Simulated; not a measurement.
Computed with an electronic-structure code, DFT PBE, scalar-relativistic, plane waves, PAW. All cells share a 420 eV cutoff and Γ-centred k meshes spaced at most about 0.3 Å⁻¹ (about 0.25 or finer for metals, 2π included). No spin polarisation.

These are static total energies at zero pressure.

Two forms of Zr4ScCu were relaxed alike.

A.

```xyz
6
Lattice="3.2264 0.0000 0.0000 -1.6132 2.7942 0.0000 0.0000 0.0000 14.5933" Properties=species:S:1:pos:R:3 pbc="T T T"
Zr    1.6132    0.9314   11.9153
Zr    1.6132    0.9314    5.1847
Zr    0.0000    1.8628    9.4086
Zr    0.0000    1.8628    2.6780
Sc    0.0000    0.0000    0.0000
Cu    0.0000    0.0000    7.2967
```

B.

```xyz
6
Lattice="3.0633 -4.6930 0.0000 3.0633 4.6930 0.0000 0.0000 0.0000 4.7920" Properties=species:S:1:pos:R:3 pbc="T T T"
Zr    3.0633    1.5165    0.0000
Zr    3.0633   -1.5165    0.0000
Zr    1.5317   -2.3465    2.3960
Zr    1.5317    2.3465    2.3960
Sc    0.0000    0.0000    0.0000
Cu    3.0633    0.0000    2.3960
```

**Question.** Which form is favoured at zero pressure, and by what margin per atom?

**Answer.** A is lower, by 151 meV/atom. A has space group P-3m1 (No. 164), 21.9 Å³/atom and no gap on its mesh; B has space group Cmmm (No. 65), 23.0 Å³/atom and no gap. Counting all near atoms (those within 1.25 times the shortest distance at each site; a plus sign parts nearer from farther groups; a slash parts the counts of unlike sites), A has Zr 12/3+9, Sc 12, Cu 6+6 and B has Zr 8/12, Sc 18, Cu 8. The denser one is the lower, and pressure would at first widen the difference. Even the lower one lies +0.07 eV/atom against the reference forms of the elements (uncorrected), so neither is stable at this level. In A, Zr on its first site has 9 Zr at 3.12–3.23 Å and 3 Sc at 3.26 Å; around Sc lie 6 Sc at 3.23 Å and 6 Zr at 3.26 Å; Cu has 6 Zr at 2.82 Å and 6 Cu at 3.23 Å; 1 more site not described. In B, Zr on a site of symmetry m2m is surrounded by 2 Cu at 2.84 Å, 5 Zr at 2.96–3.03 Å, 1 Sc at 3.18 Å, 2 Sc at 3.42 Å and 2 Zr at 3.48 Å; around Sc lie 2 Zr at 3.18 Å, 4 Zr at 3.42 Å and 8 Zr at 3.69 Å; around Cu lie 8 Zr at 2.80–2.84 Å; 1 more site not described. Both come from invented guesses. The lowest form computed isn't among them: it has space group P2_1/m (No. 11), 21.9 Å³/atom and lies 24 meV/atom below the best shown.

Cells relaxed within their symmetry can be saddle points. Some structure types and database cells were kept out of the candidates from the start, so a known form may be missing.
